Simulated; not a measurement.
**Notes on LaTl**

```
Tl La
1.0
     3.91716    0.01023   -3.90793
     0.01270    7.83663   -0.00776
     3.91376    0.00247    3.90453
Tl La
4 4
Direct
  0.95893 0.21906 0.50995
  0.00190 0.78483 0.57883
  0.47178 0.25196 0.97624
  0.57351 0.74328 0.98520
  0.02789 0.98127 0.98261
  0.00901 0.48814 0.01648
  0.50216 0.99496 0.52151
  0.53301 0.48403 0.52149
```

Level: r2SCAN, no spin polarisation; 500 eV; 3×3×3 (shifted by 0, 0, 0.5 steps) mesh; fermi-dirac occupations (width 0.1 eV); the program, fixed geometry.

**Question.** Where is the largest force?

**Answer.** The largest is on Tl2: 4.08 eV/Å, components (-2.01, -2.53, -2.49). It makes 171° with the line to a nearest neighbour, La5 at 2.72 Å, pointing away from it.

**Question.** Describe some of the short contacts.

**Answer.** Tl–La at 2.72 Å: least valence density 0.42 e/Å³ and ELF 0.23 there. Tl–Tl at 3.28 Å: least valence density 0.20 e/Å³ and ELF 0.33 there. Both are smooth PAW fields, read partly inside the augmentation spheres.

**Question.** How is the charge shared?

**Answer.** Bader charges in e: La +1.16 to +1.22, Tl -1.21 to -1.13. In the mean La gives up most and Tl takes most.

**Question.** What does the stress say?

**Answer.** The pressure is 6.4 GPa (compression positive), so with the atoms held at these fractions the cell would first expand; the forces are large, so a full relaxation may end otherwise. The principal stresses 4.9, 5.8, 8.3 GPa differ, so its shape would change too.

**Question.** What is the formation energy?

**Answer.** -0.29 eV an atom against the elements' usual phases (free molecules for gases, crystals otherwise, with no correction for O₂ or N₂), so it is bound against them; other compounds may still compete. Relaxing would lower it.

**Question.** Is there a gap?

**Answer.** It is a metal, with about 6.7 states/eV a cell as the mean within 0.25 eV of the Fermi level, mostly La d (63 %) and Tl p (24 %).

Origin: a strained cell with displaced atoms, so it need not be a known compound. Caveats: the k mesh is coarse if the cell is a metal; atoms or cell far from equilibrium; f levels without a U or exact exchange are poorly placed.

Run time: the run behind this (8 atoms in its input) took 2.1 min of wall time on 2 threads (processor not recorded). The program was a development build.
